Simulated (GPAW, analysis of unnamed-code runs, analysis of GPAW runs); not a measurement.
**Ti on the Ga site in GaAs: charge-transition level, PBE (GPAW)**

Subject: Ti on the Ga site in GaAs. Wanted: its charge-transition level, in one set-up (PBE, plane waves 500 eV, 32-site cell, measured lattice, k: the single point 1/4 1/4 1/4 then 2x2x2 shifted, dielectric constants 10.9 and 12.9 (handbook)). The model is a cell of 32 host atoms with 1 Ga taken out and 1 Ti put in. The level is the Fermi energy at which two charge states have equal formation energy, after a correction for the images of the charge. The measured lattice removes the functional's error in the volume.

**The experiment.** (+1/0) level below the conduction-band bottom: 0.9 eV, by DLTS; Ti(4+/3+) donor level, value from Fig. 2 (“Band-Edge Hydrostatic Deformation Potentials in III-V Semiconductors”, 1987, D. D. Nolte, W. Walukiewicz, and E. E. Haller). The calculation is set beside it at the end.

Method: GPAW plane-wave PAW DFT, PBE; relaxation of all atoms of a defect supercell, in GPAW 26.7.0.

## 1. Set-up

The cell holds 32 atoms: 15 Ga, 1 Ti and 16 As. Cell: a = 9.792 Å, b = 9.792 Å, c = 9.792 Å, α = 109.5°, β = 109.5°, γ = 109.5°. It derives from GaAs (space group F-43m). Nearest the centre at fractional (0.250, 0.500, 0.250): Ti7 at 0.05 Å, As19 at 2.43 Å, As23 at 2.43 Å, As22 at 2.48 Å, As28 at 2.48 Å, Ga10 at 3.95 Å, Ga1 at 3.95 Å, Ga12 at 3.98 Å. The cell carries charge +1.

The host's primitive cell comes from a first run (GPAW plane-wave PAW DFT, PBE; relaxation of all atoms of a defect-free cell): vectors of 3.998, 3.998 and 3.998 Å. That is 22.59 Å³ an atom. The supercell is built on it.

## 2. Relaxation, charge +1

Every later number rests on the structure around the defect, so the atoms are relaxed at the host's lattice first.

Contents of run.py:

```python
import numpy as np
from ase.io import read, write
from ase.parallel import parprint, world
from gpaw import GPAW, PW
from ase.optimize import BFGS

atoms = read('POSCAR')
calc = GPAW(mode=PW(500),
            xc='PBE',
            kpts=[[0.25, 0.25, 0.25]],
            charge=1,
            occupations={'name': 'fermi-dirac', 'width': 0.01},
            nbands=76,
            convergence={'density': 1e-05, 'forces': 0.001},
            maxiter=150,
            symmetry='off',
            txt='gpaw.txt')
atoms.calc = calc
opt = BFGS(atoms, trajectory='relax.traj', logfile='-')
done = opt.run(fmax=0.02, steps=80)
parprint('Converged:', done)
energy = atoms.get_potential_energy()
forces = atoms.get_forces()
parprint(f'Energy: {energy:.6f} eV, largest force {np.linalg.norm(forces, axis=1).max():.4f} eV/A')
calc.write('gs.gpw')
write('final.xyz', atoms)
for s in range(calc.get_number_of_spins()):
    parprint('Levels (eV), spin', s, calc.get_eigenvalues(kpt=0, spin=s)[-16:].round(3))
```

Contents of POSCAR:

```
Ga Ti Ga As
 1.0000000000000000
    -5.6536999999999988    5.6536999999999997   -5.6536999999999997
     5.6536999999999997    5.6536999999999997    5.6536999999999997
     5.6536999999999997   -5.6536999999999988   -5.6536999999999988
 Ga  Ti  Ga  As 
   6   1   9  16
Direct
  0.0042417071391948  0.0058503104285928  0.0020553454589610
  0.0009294426651753  0.2485497822344175  0.7451109788185447
 -0.0024740266236317  0.4987684771347719  0.5034541843041972
 -0.0032254060002079  0.7529997985673496  0.2494515388581716
  0.2496666849311284  0.0022601253802673  0.7551987770092251
  0.2453099095807915  0.2453893966376886  0.4942837311515055
  0.2530549598598480  0.4982334964778192  0.2536238780748347
  0.2482477038706840  0.7532779225234784 -0.0024384511157061
  0.4943911763751123 -0.0015678512150678  0.4956741394124455
  0.4966049300150641  0.2528502903362029  0.2498603985394261
  0.4960222760012487  0.5004264376864734 -0.0043988909749024
  0.5016473144621315  0.7460648756803551  0.7472046998645333
  0.7486843649562716  0.0030186791041561  0.2541596198552624
  0.7440090113187464  0.2485571194586978 -0.0024757555970988
  0.7533316081320882  0.5022709215819650  0.7561506756420671
  0.7534263642817040  0.7495293596544661  0.4972429289790141
  0.0051429233994140  0.0047795683383381  0.7553332411907544
 -0.0032310762176779  0.2508701337575016  0.4955226570390127
  0.0018631223114952  0.5024560562953589  0.2467823955312619
 -0.0061648124443704  0.7477712825306689 -0.0030916387747698
  0.2540118500198544 -0.0018639616504959  0.5021403054115423
  0.2463662763316629  0.2439380541909024  0.2456502251212729
  0.2537828291650716  0.4979065718075527  0.0021175552456066
  0.2513964758434350  0.7531221980152208  0.7559275248779903
  0.5009232864061075  0.0049312778991645  0.2491686218384521
  0.4966750937042721  0.2445579124442384 -0.0053723084137287
  0.4940088024370532  0.4963195144013310  0.7480891742703836
  0.5060366240196902  0.7516206895782181  0.5027537744340127
  0.7443840881481046 -0.0007129616171128 -0.0031790889424804
  0.7540739431420723  0.2520890532012227  0.7481808780654562
  0.7551206934960530  0.5018876318794343  0.5051974837903139
  0.7455343074945684  0.7444467559013139  0.2483853923258053
```

Launch:

```
$ OMP_NUM_THREADS=1 mpirun -n 8 gpaw python run.py > stdout
```

Output:

```text
__  _  _
 | _ |_)|_||  |
 |__||  | ||/\| - 26.7.0

Input parameters:
  mode=PW(ecut=500.0),
  charge=1,
  convergence={'density': 1e-05, 'forces': 0.001},
  kpts=KPoints(kpts=array([[0.25, 0.25, 0.25]])),
  maxiter=150,
  nbands=76,
  occupations=Occupations(name='fermi-dirac', width=0.01),
  symmetry=Symmetry(point_group=False, time_reversal=False),
  xc=XC(name='PBE')

Diagonalizing LCAO Hamiltonian
Converting LCAO to pw mode

                                 As
                              Ga

                                    Ga
                          As
                       Ga      As
                            ATi
                   As            As
                Ga  Ga        Ga  Ga
                        As             As
                      Ga            Ga
            As            As  As
                  As       Ga
               Ga            GaAGa
                       As
                    Ga
                        As  As
                          Ga

Atoms  # Å, Bohr magnetons
|    | symbol |         x |         y |         z |    initial magnetic moments |
|----|--------|-----------|-----------|-----------|-----------------------------|
|  0 |     Ga |  0.020715 |  0.045437 | -0.002526 | ( 0.0000,  0.0000,  0.0000) |
|  1 |     Ga |  5.612605 | -2.802153 | -2.812663 | ( 0.0000,  0.0000,  0.0000) |
|  2 |     Ga |  5.680254 | -0.040479 | -0.012504 | ( 0.0000,  0.0000,  0.0000) |
|  3 |     Ga |  5.685795 |  2.828675 |  2.865146 | ( 0.0000,  0.0000,  0.0000) |
|  4 |     Ga |  2.870905 | -2.845349 | -5.668430 | ( 0.0000,  0.0000,  0.0000) |
|  5 |     Ga |  2.794981 | -0.020265 | -2.794083 | ( 0.0000,  0.0000,  0.0000) |
|  6 |     Ti |  2.820079 |  2.813646 | -0.047747 | ( 0.0000,  0.0000,  0.0000) |
|  7 |     Ga |  2.841503 |  5.676112 |  2.869076 | ( 0.0000,  0.0000,  0.0000) |
|  8 |     Ga | -0.001611 | -0.016118 | -5.606396 | ( 0.0000,  0.0000,  0.0000) |
|  9 |     Ga |  0.034520 |  2.824559 | -2.790751 | ( 0.0000,  0.0000,  0.0000) |
| 10 |     Ga |  0.000030 |  5.658492 |  0.049770 | ( 0.0000,  0.0000,  0.0000) |
| 11 |     Ga |  5.606335 |  2.829719 | -2.842608 | ( 0.0000,  0.0000,  0.0000) |
| 12 |     Ga | -2.778828 |  2.812961 | -5.652712 | ( 0.0000,  0.0000,  0.0000) |
| 13 |     Ga | -2.815134 |  5.625668 | -2.787139 | ( 0.0000,  0.0000,  0.0000) |
| 14 |     Ga |  2.855627 |  2.823751 | -5.694471 | ( 0.0000,  0.0000,  0.0000) |
| 15 |     Ga |  2.789230 |  5.685998 | -2.833295 | ( 0.0000,  0.0000,  0.0000) |
| 16 |     As |  4.268373 | -4.214329 | -4.272482 | ( 0.0000,  0.0000,  0.0000) |
| 17 |     As |  4.238148 | -1.401460 | -1.364924 | ( 0.0000,  0.0000,  0.0000) |
| 18 |     As |  4.225436 |  1.456036 |  1.434969 | ( 0.0000,  0.0000,  0.0000) |
| 19 |     As |  4.245049 |  4.210300 |  4.280008 | ( 0.0000,  0.0000,  0.0000) |
| 20 |     As |  1.392306 | -1.413382 | -4.285596 | ( 0.0000,  0.0000,  0.0000) |
| 21 |     As |  1.375104 |  1.383201 | -1.402561 | ( 0.0000,  0.0000,  0.0000) |
| 22 |     As |  1.392174 |  4.237854 |  1.368230 | ( 0.0000,  0.0000,  0.0000) |
| 23 |     As |  7.110394 |  1.405460 | -1.437181 | ( 0.0000,  0.0000,  0.0000) |
| 24 |     As | -1.395465 |  1.451225 | -4.212915 | ( 0.0000,  0.0000,  0.0000) |
| 25 |     As | -1.455768 |  4.221082 | -1.395021 | ( 0.0000,  0.0000,  0.0000) |
| 26 |     As |  4.242536 |  1.369547 | -4.216408 | ( 0.0000,  0.0000,  0.0000) |
| 27 |     As |  4.230878 |  4.267998 | -1.453960 | ( 0.0000,  0.0000,  0.0000) |
| 28 |     As | -4.230529 |  4.222467 | -4.194582 | ( 0.0000,  0.0000,  0.0000) |
| 29 |     As |  1.391918 |  1.458554 | -7.068062 | ( 0.0000,  0.0000,  0.0000) |
| 30 |     As |  1.424531 |  4.250513 | -4.287939 | ( 0.0000,  0.0000,  0.0000) |
| 31 |     As |  1.398148 |  7.019609 | -1.410445 | ( 0.0000,  0.0000,  0.0000) |

Unit cell  # Å
| periodic |         x |         y |         z |  lengths |     angles |
|----------|-----------|-----------|-----------|----------|------------|
|      yes | -5.653700 |  5.653700 | -5.653700 | 9.792496 | 109.471221 |
|      yes |  5.653700 |  5.653700 |  5.653700 | 9.792496 | 109.471221 |
|      yes |  5.653700 | -5.653700 | -5.653700 | 9.792496 | 109.471221 |

Number of symmetries: 1
Symmetry operations  # r_c * U_cc + t_c -> r_c
|   | kind |            matrix            |
|---|------|------------------------------|
| 0 |  E   |  1, 0, 0,  0, 1, 0,  0, 0, 1 |

BZ-sampling:
  Number of BZ points: 1
  Number of IBZ points: 1

K-points  # in reciprocal-cell coordinates
|   |                                coordinates |     weight |
|---|--------------------------------------------|------------|
| 0 | (  0.25000000,   0.25000000,   0.25000000) | 1.00000000 |

Plane wave coefficients: 18408
Cutoff: 500.0 eV

Spin-components: 1 (collinear spins)
Bands:           76
Projectors:      161
Spin-degeneracy: 2
Datatype:        complex128

Density:
  Valence electrons: 137.0
  Components: 1
  Grid points: [54 54 54]
  Charge: 1.0  # |e|

Potential:
  Grid points: [54 54 54]

species:
  Ga:
    name:    Gallium
    Z:       31.0
    valence: 3
    core:    28
    charge:  0.0  # [|e|]
    compensation charges:
      type: gauss
      rc: 0.37  # [Å]
      lmax: 2
    cutoffs:
      filter: 2.06  # [Å]
      core: 4.17  # [Å]
    projectors
    | kind |    occ | energy [eV] | rcut [Å] |
    |------|--------|-------------|----------|
    |   4s |  2.000 |      -8.945 |    1.164 |
    |   4p |  1.000 |      -2.580 |    1.164 |
    |    s |        |      18.266 |    1.164 |
    |    p |        |      24.631 |    1.164 |
    |    d |        |       0.000 |    1.164 |

    Using partial waves for Ga as LCAO basis

  Ti:
    name:    Titanium
    Z:       22.0
    valence: 12
    core:    10
    charge:  0.0  # [|e|]
    compensation charges:
      type: gauss
      rc: 0.38  # [Å]
      lmax: 2
    cutoffs:
      filter: 2.23  # [Å]
      core: 1.02  # [Å]
    projectors
    | kind |    occ | energy [eV] | rcut [Å] |
    |------|--------|-------------|----------|
    |   3s |  2.000 |     -62.623 |    1.270 |
    |   4s |  2.000 |      -4.466 |    1.270 |
    |   3p |  6.000 |     -38.862 |    1.058 |
    |   4p |  0.000 |      -1.466 |    1.058 |
    |   3d |  2.000 |      -4.258 |    1.058 |
    |    d |        |      22.953 |    1.058 |

    Using partial waves for Ti as LCAO basis

  As:
    name:    Arsenic
    Z:       33.0
    valence: 5
    core:    28
    charge:  0.0  # [|e|]
    compensation charges:
      type: gauss
      rc: 0.33  # [Å]
      lmax: 2
    cutoffs:
      filter: 1.87  # [Å]
[...]
|  6 |     Ti |  2.828956 |  2.825423 |  0.004351 | ( 0.0000,  0.0000,  0.0000) |
[...]
Unit cell  # Å
| periodic |         x |         y |         z |  lengths |     angles |
|----------|-----------|-----------|-----------|----------|------------|
|      yes | -5.653700 |  5.653700 | -5.653700 | 9.792496 | 109.471221 |
|      yes |  5.653700 |  5.653700 |  5.653700 | 9.792496 | 109.471221 |
|      yes |  5.653700 | -5.653700 | -5.653700 | 9.792496 | 109.471221 |

Initialization done in: 0.404 s

convergence criteria:
- Maximum integral of absolute [dens]ity change: 1e-05 electrons / valence electron
- Maximum change in the atomic [forces] across last 2 cycles: 0.001 eV/Ang OR
Maximum error relative to the maximum force is below inf
- Maximum [total energy] change in last 3 cyles: 0.0005 eV / valence electron
- Maximum integral of absolute [eigenst]ate change: 4e-08 eV^2 / valence electron
maximum number of iterations: 150

SCF iterations
|iter     | |      energy | eigst |  dens |force |
|---------|-|-------------|-------|-------|------|
|iter:   1| | -138.295298c| -5.71 |       |      |
|iter:   2| | -138.295294c| -7.03 | -3.74 |      |
|iter:   3| | -138.295278c| -6.76 | -3.80 |      |
|iter:   4| | -138.295276c| -7.14 | -4.15 |      |
|iter:   5| | -138.295276c| -7.18 | -4.55 |      |
|iter:   6| | -138.295275c| -7.46c| -4.58 |      |
|iter:   7| | -138.295275c| -8.30c| -4.91 |      |
|iter:   8| | -138.295275c| -8.43c| -5.28c|-1.89 |
|iter:   9| | -138.295275c| -9.26c| -5.76c|-3.94c|

Converged in 9 steps
SCF loop duration: 5.633 s (0.626 s/step)
Energy contributions relative to reference atoms: (reference = -1800541.664818)

Energy contributions:
  Kinetic:         396.480386
  Coulomb:        -360.860497
  Zero:              0.252267
  External:          0.000000
  Xc:             -174.167432
  Entropy:          -0.000000
  Spinorbit:         0.000000
  ----------------------------
  Free energy:    -138.295275
  Extrapolated:   -138.295275

dipole moment: (3.026572, 2.725172, -189.845331)  # |e|*Ang

Fermi level: 4.666
Eigenvalues  # (at kpt = [0.250, 0.250, 0.250])
| band index |      eig [eV] | occ [0-2] |
|------------|---------------|-----------|
[...]
|        ... |               |           |
[...]
Gap: 1.230 eV
Transition (v -> c):
  (s=0, k=0, n=67, [0.25, 0.25, 0.25]) -> (s=0, k=0, n=68, [0.25, 0.25, 0.25])
No difference between direct/indirect transitions

Forces  # eV/Ang
|        x |        y |        z |
|----------|----------|----------|
[...]
As
                               Ga

                                    Ga
                          As
                       Ga
                            ATi As
                   As            As
                Ga  Ga        Ga  Ga
                        As             As
                      Ga            Ga
            As            As  As
                           Ga
               GaAs          GaAGa
                       As
                    Ga
                        As  As
                          Ga

Atoms  # Å, Bohr magnetons
|    | symbol |         x |         y |         z |    initial magnetic moments |
|----|--------|-----------|-----------|-----------|-----------------------------|
[...]
|  6 |     Ti |  2.828580 |  2.825648 |  0.004693 | ( 0.0000,  0.0000,  0.0000) |
[...]
|  8 |     Ga |  0.015267 |  0.010750 | -5.633135 | ( 0.0000,  0.0000,  0.0000) |
|  9 |     Ga | -0.008891 |  2.844053 | -2.834520 | ( 0.0000,  0.0000,  0.0000) |
| 10 |     Ga | -0.009284 |  5.667048 | -0.007192 | ( 0.0000,  0.0000,  0.0000) |
| 11 |     Ga |  5.664630 |  2.810772 | -2.834855 | ( 0.0000,  0.0000,  0.0000) |
| 12 |     Ga | -2.823825 |  2.822771 | -5.644803 | ( 0.0000,  0.0000,  0.0000) |
| 13 |     Ga | -2.843396 |  5.638916 | -2.810301 | ( 0.0000,  0.0000,  0.0000) |
| 14 |     Ga |  2.826821 |  2.825302 | -5.647020 | ( 0.0000,  0.0000,  0.0000) |
| 15 |     Ga |  2.812723 |  5.670830 | -2.836834 | ( 0.0000,  0.0000,  0.0000) |
[...]
| 24 |     As | -1.412578 |  1.416982 | -4.235541 | ( 0.0000,  0.0000,  0.0000) |
| 25 |     As | -1.415567 |  4.239615 | -1.406303 | ( 0.0000,  0.0000,  0.0000) |
| 26 |     As |  4.235599 |  1.415003 | -4.239907 | ( 0.0000,  0.0000,  0.0000) |
| 27 |     As |  4.239899 |  4.243029 | -1.410746 | ( 0.0000,  0.0000,  0.0000) |
| 28 |     As | -4.236936 |  4.231595 | -4.239246 | ( 0.0000,  0.0000,  0.0000) |
| 29 |     As |  1.418023 |  1.417123 | -7.056390 | ( 0.0000,  0.0000,  0.0000) |
| 30 |     As |  1.418905 |  4.238933 | -4.241952 | ( 0.0000,  0.0000,  0.0000) |
| 31 |     As |  1.419699 |  7.073114 | -1.403236 | ( 0.0000,  0.0000,  0.0000) |

Unit cell  # Å
| periodic |         x |         y |         z |  lengths |     angles |
|----------|-----------|-----------|-----------|----------|------------|
|      yes | -5.653700 |  5.653700 | -5.653700 | 9.792496 | 109.471221 |
|      yes |  5.653700 |  5.653700 |  5.653700 | 9.792496 | 109.471221 |
|      yes |  5.653700 | -5.653700 | -5.653700 | 9.792496 | 109.471221 |

Initialization done in: 0.370 s

convergence criteria:
- Maximum integral of absolute [dens]ity change: 1e-05 electrons / valence electron
- Maximum change in the atomic [forces] across last 2 cycles: 0.001 eV/Ang OR
Maximum error relative to the maximum force is below inf
- Maximum [total energy] change in last 3 cyles: 0.0005 eV / valence electron
- Maximum integral of absolute [eigenst]ate change: 4e-08 eV^2 / valence electron
maximum number of iterations: 150

SCF iterations
|iter     | |      energy | eigst |  dens |force |
|---------|-|-------------|-------|-------|------|
|iter:   1| | -138.295392c| -5.65 |       |      |
|iter:   2| | -138.295386c| -6.99 | -3.74 |      |
|iter:   3| | -138.295371c| -6.79 | -3.80 |      |
|iter:   4| | -138.295369c| -7.15 | -4.14 |      |
|iter:   5| | -138.295369c| -7.56c| -4.56 |      |
|iter:   6| | -138.295369c| -8.25c| -4.80 |      |
|iter:   7| | -138.295369c| -8.10c| -4.89 |      |
|iter:   8| | -138.295369c| -8.36c| -5.29c|-1.98 |
|iter:   9| | -138.295369c| -8.67c| -5.73c|-3.91c|

Converged in 9 steps
SCF loop duration: 5.482 s (0.609 s/step)
Energy contributions relative to reference atoms: (reference = -1800541.664818)

Energy contributions:
  Kinetic:         396.483314
  Coulomb:        -360.863131
  Zero:              0.252275
  External:          0.000000
  Xc:             -174.167827
  Entropy:          -0.000000
  Spinorbit:         0.000000
  ----------------------------
  Free energy:    -138.295369
  Extrapolated:   -138.295369

dipole moment: (3.023704, 2.745355, -189.838581)  # |e|*Ang

Fermi level: 4.666
Eigenvalues  # (at kpt = [0.250, 0.250, 0.250])
| band index |      eig [eV] | occ [0-2] |
|------------|---------------|-----------|
[...]
|        ... |               |           |
[...]
|         68 |         5.560 |     0.000 |
|         69 |         5.561 |     0.000 |
|         70 |         6.394 |     0.000 |
|         71 |         6.396 |     0.000 |
|         72 |         6.399 |     0.000 |
|         73 |         6.608 |     0.000 |
|         74 |         6.608 |     0.000 |
|         75 |         6.609 |     0.000 |

Gap: 1.231 eV
Transition (v -> c):
  (s=0, k=0, n=67, [0.25, 0.25, 0.25]) -> (s=0, k=0, n=68, [0.25, 0.25, 0.25])
No difference between direct/indirect transitions

Forces  # eV/Ang
|        x |        y |        z |
|----------|----------|----------|
[...]
| -0.00868 |  0.00236 | -0.00493 |  # As  24
| -0.00043 | -0.00403 |  0.00343 |  # As  25
| -0.00202 |  0.00254 | -0.00452 |  # As  26
|  0.00456 | -0.00025 |  0.00041 |  # As  27
|  0.00659 |  0.00287 |  0.00007 |  # As  28
| -0.00291 | -0.00437 |  0.00127 |  # As  29
|  0.00168 | -0.01100 | -0.00143 |  # As  30
| -0.00590 |  0.00118 |  0.00601 |  # As  31

# Writing to gs.gpw (mode='')
```

The job ended after 2.1 min (8 MPI ranks of AMD EPYC 9B14 (Zen 4), shared host; peak memory 2 GiB).

Step by step:

```csv
step,energy less that of the first step (eV)
0,0.0000
1,-0.1963
2,-0.4239
3,-0.4292
4,-0.4405
5,-0.4438
6,-0.4463
7,-0.4483
8,-0.4503
9,-0.4514
10,-0.4522
11,-0.4532
12,-0.4543
13,-0.4551
14,-0.4555
15,-0.4557
16,-0.4558
17,-0.4559
```

The atoms that moved most (Å):

```csv
atom,dx,dy,dz,length
Ga1,-0.033,-0.056,0.026,0.070
Ga10,-0.043,0.019,-0.044,0.065
Ga6,0.044,0.004,-0.044,0.062
Ga12,0.058,-0.019,0.008,0.062
Ga11,-0.009,0.009,-0.057,0.058
As32,0.022,0.054,0.007,0.058
As23,0.024,0.002,0.053,0.058
Ga15,-0.029,0.002,0.047,0.056
```

Final coordinates:

```xyz
32
Lattice="-5.6537 5.6537 -5.6537 5.6537 5.6537 5.6537 5.6537 -5.6537 -5.6537" Properties=species:S:1:pos:R:3 pbc="T T T"
Ga   -0.0122   -0.0109    0.0237
Ga    5.6407   -2.8416   -2.8076
Ga    5.6631   -0.0152   -0.0105
Ga    5.6685    2.8428    2.8468
Ga    2.8288   -2.8271   -5.6585
Ga    2.8387   -0.0162   -2.8377
Ti    2.8286    2.8256    0.0047
Ga    2.8449    5.6645    2.8477
Ga    0.0153    0.0108   -5.6331
Ga   -0.0089    2.8441   -2.8345
Ga   -0.0093    5.6670   -0.0072
Ga    5.6646    2.8108   -2.8349
Ga   -2.8238    2.8228   -5.6448
Ga   -2.8434    5.6389   -2.8103
Ga    2.8268    2.8253   -5.6470
Ga    2.8127    5.6708   -2.8368
As    4.2343   -4.2311   -4.2416
As    4.2320   -1.4212   -1.4044
As    4.2423    1.4127    1.4212
As    4.2382    4.2352    4.2558
As    1.4208   -1.4222   -4.2437
As    1.4134    1.4111   -1.4094
As    1.4158    4.2395    1.4213
As    7.0713    1.4136   -1.4061
As   -1.4126    1.4170   -4.2355
As   -1.4156    4.2396   -1.4063
As    4.2356    1.4150   -4.2399
As    4.2399    4.2430   -1.4107
As   -4.2369    4.2316   -4.2392
As    1.4180    1.4171   -7.0564
As    1.4189    4.2389   -4.2420
As    1.4197    7.0731   -1.4032
```

Neighbours of Ti7 at the end:

```csv
atom,distance (Å)
As19,2.450
As23,2.450
As22,2.450
As28,2.450
Ga3,4.013
Ga12,4.013
Ga10,4.014
Ga1,4.015
Ga14,4.016
Ga9,4.016
Ga11,4.016
Ga8,4.018
Ga4,4.018
Ga2,4.018
Ga6,4.019
Ga16,4.021
```

From the first step to the last the energy fell by 0.456 eV, and the largest move was 0.07 Å (Ga1). Judged within 0.08 Å, the space group went from P1 to I-43m.

[end of part 1 of 4]

[Logs are printed without paths, hosts, clocks, repeated set-up lines and the standing remarks that a program may print on its own settings, such as how far it seeks lower states.]

[Hosts, paths, dates, database ids (printed as entryN), source tags and the programs' standing remarks are cut or masked in the printed files.]

[For some hosts the program warned that the k-mesh of the response run may be too coarse for force constants and the static dielectric constant; such warnings are not shown here.]
